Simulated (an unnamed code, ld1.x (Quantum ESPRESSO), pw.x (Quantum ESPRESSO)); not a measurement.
nitrogen: does the RRKJ potential hold in the solid?

| Item | Value |
| --- | --- |
| Element | nitrogen (N) |
| Generator | ld1.x (Quantum ESPRESSO) 7.5 |
| Type | norm-conserving RRKJ (Kleinman–Bylander form) |
| Functional | PBE |
| Relativity | scalar-relativistic |
| Frozen core | [He] |
| Valence charge | 5 |
| Reference configuration | 2s2 2p3 |
| Partial waves | 2s (bound): rc 1.05 bohr; 2p (bound): rc 1.25 bohr; 3d channel at 0.05 Ry: rc 1.15 bohr |
| Local potential | the d channel |
| Core correction | Bessel-smoothed model core inside 1.00 bohr |
| rho0 | 0.005 |

Atomic tests: cutoffs needed: 80 Ry and 110 Ry (the cutoffs (Ry, on a coarse ladder) from which the occupation-weighted sum of valence levels, in a spherical-Bessel basis at the reference potential, stays within 10 and 1 mRy of its value at 400 Ry); ghost test: no extra level below or beside the all-electron valence levels (s, p, d, f tested) (spherical-Bessel basis up to 400 Ry, 20 bohr box); largest excitation error: +782 meV (all-electron minus pseudo) for 2s1 2p0, out of 7 test configurations.

Crystal test: diamond N in pw.x 7.5, no spin, 11³ k-points, Fermi–Dirac smearing 0.01 Ry, cutoffs 135/540 Ry. The reference is all-electron LAPW (unnamed code) with the same functional, mesh and smearing; V0 and B0 come from Birch–Murnaghan fits to the pressures at five volumes. Errors are pseudo minus all-electron; Δ is the rms difference of the E(V) curves that follow from these fits, minima aligned, over ±6 % about the mean V0. Mesh and smearing are coarse, so the numbers serve the comparison and aren't converged zero-temperature values; the lattice is a test structure that the element need not adopt. Spin polarisation is left out.

All-electron: a0 = 4.185 Å (V0 = 9.16 Å³/atom), B0 = 154.7 GPa.

Question: How far does the potential miss the all-electron equation of state?

Answer: mean pressure error (GPa): +0.07; a0 (Å): 4.186; a0 error (%): +0.02; B0 error (%): -0.1; Δ (meV/atom): 0.1.

```
V (Å³/atom)  P all-electron (GPa)  P pseudo (GPa)
      8.751                  7.68            7.75
      8.982                  3.20            3.27
      9.212                 -0.81           -0.74
      9.442                 -4.42           -4.35
      9.673                 -7.65           -7.58
```

Question: At the middle volume, how do free energy and pressure move when the wave cutoff is lowered (ecutrho kept at four times it)?

Answer:

```tsv
cutoff (Ry)	shift of F (meV/atom)	shift of P (GPa)
61	+564.8	-33.36
81	+102.4	-8.39
108	+6.6	-1.00
```

The run at the middle volume (56 k-points, 7 iterations) took about 32 s on one core of a shared host (Neoverse-V1, 32 threads, 247 GiB, load 16).
